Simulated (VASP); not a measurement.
Wanted: the native input for a VASP 6.6.1 run.

```yaml
Task: relaxation of cell and atoms
Functional: PBE
Potentials_or_basis: VASP PAW PBE potentials, release 64 (Zr_sv, H)
Cutoff: 520 eV
k_mesh: 12 × 12 × 6
Occupations: gaussian, width 0.1 eV
Spin: no spin polarisation
Further_INCAR_settings: ALGO = Normal; EDIFF = 1e-07; IBRION = 2; POTIM = 0.3; EDIFFG = -0.005; NSW = 60; ISIF = 3
```

The structure of ZrH lies in POSCAR:

```
ZrH                                     
1.0
    3.2549770326      0.0000000000     -0.0000000000
   -1.6274885113      2.8188927967     -0.0000000000
   -0.0000000000      0.0000000000      5.6727789172
  Zr              H             
     2     2
Direct
     0.6666666699999979    0.3333333300000021    0.7668305864103068
     0.3333333300000021    0.6666666699999979    0.2331694135896933
     0.6666666699999979    0.3333333300000021    0.3944449330860573
     0.3333333300000021    0.6666666699999979    0.6055550669139426
```

The cell was built by a generator and needn't be a form met in nature.

The input as run:

INCAR

```
SYSTEM = ZrH
PREC = Accurate
ENCUT = 520
EDIFF = 1E-7
ISMEAR = 0
SIGMA = 0.1
LREAL = .False.
LASPH = .True.
NELM = 120
ALGO = Normal
ISIF = 3
LWAVE = .False.
LCHARG = .False.
GGA = PE
IBRION = 2
NSW = 60
EDIFFG = -0.005
POTIM = 0.3
```

KPOINTS

```
regular mesh
0
Gamma
  12 12 6
  0 0 0
```

Potentials or basis: VASP PAW PBE potentials, release 64 (Zr_sv, H).

Launch:

```console
$ cat potpaw_PBE.64/Zr_sv/POTCAR potpaw_PBE.64/H/POTCAR > POTCAR
$ mpirun -np 1 vasp_std > vasp.out
```

It gave:

| Property | Result |
| --- | --- |
| Relaxed volume | 13.02 Å³/atom |
| Relaxed cell | a = 3.256 Å, b = 3.256 Å, c = 5.674 Å, α = 90.00°, β = 90.00°, γ = 120.00° |
| Space group after relaxing (to 0.05 Å) | P-3m1 (No. 164) |
| Energy gained by relaxing | 0.0 meV/atom |
| Ionic steps | 2 |
| Pressure after relaxing | 0.0 GPa |
| Largest force after relaxing | 0.005 eV/Å |
| Band gap on the k mesh | none (metal or under the smearing width) |

It took 62 s on 1 thread of Intel(R) Xeon(R) 6975P-C (Granite Rapids), with other jobs on the host, peak memory 0.21 GiB.
